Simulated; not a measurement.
Theory: DFT PBE, scalar-relativistic, plane waves, PAW. All cells share a 420 eV cutoff and Γ-centred k meshes spaced at most about 0.3 Å⁻¹ (about 0.25 or finer for metals, 2π included). No spin polarisation.

All energies are static (0 K, no zero-point motion).

Two relaxed structures of Ni₂Te₂O:

A.

```xyz
5
Lattice="-1.9474 1.9474 5.8370 1.9474 -1.9474 5.8370 1.9474 1.9474 -5.8370" Properties=species:S:1:pos:R:3 pbc="T T T"
Ni    0.0000    1.9474    0.0000
Ni    1.9474    0.0000    0.0000
Te    0.0000    0.0000    9.8296
Te    0.0000    0.0000    1.8443
O     0.0000    0.0000    5.8370
```

B.

```xyz
5
Lattice="3.4136 0.0000 0.0000 -1.7068 2.9562 0.0000 0.0000 0.0000 9.0561" Properties=species:S:1:pos:R:3 pbc="T T T"
Ni    1.7068    0.9854    7.9641
Ni    0.0000    1.9708    1.0920
Te    0.0000    1.9708    6.4298
Te    1.7068    0.9854    2.6263
O     0.0000    0.0000    0.0000
```

Question: Which would you expect to be lower, and how large is the difference?

Answer: A is lower, by 103 meV/atom. A has space group I4/mmm (No. 139), 17.7 Å³/atom and no gap on its mesh; B has space group P-3m1 (No. 164), 18.3 Å³/atom and no gap. Counting O or Te atoms around Ni (for each partner element, those within 1.25 times its shortest distance or 1.15 times the sum of covalent radii, where it is the nearest in units of that sum or under 1.3; a plus sign parts groups by distance over the sum of covalent radii), A has Ni 6 and B has Ni 3+3. Both come from invented guesses.

No dispersion correction is applied, so the spacing and binding between layers, chains or molecules are poorly described (P-3m1), and this can change margins and order among such cells. Spin–orbit coupling, which can matter for Te, is left out. A magnetic state wasn't ruled out in cells without spin, among them I4/mmm, P-3m1. No Hubbard U is applied to the 3d shell of Ni. Cells relaxed within their symmetry can be saddle points.
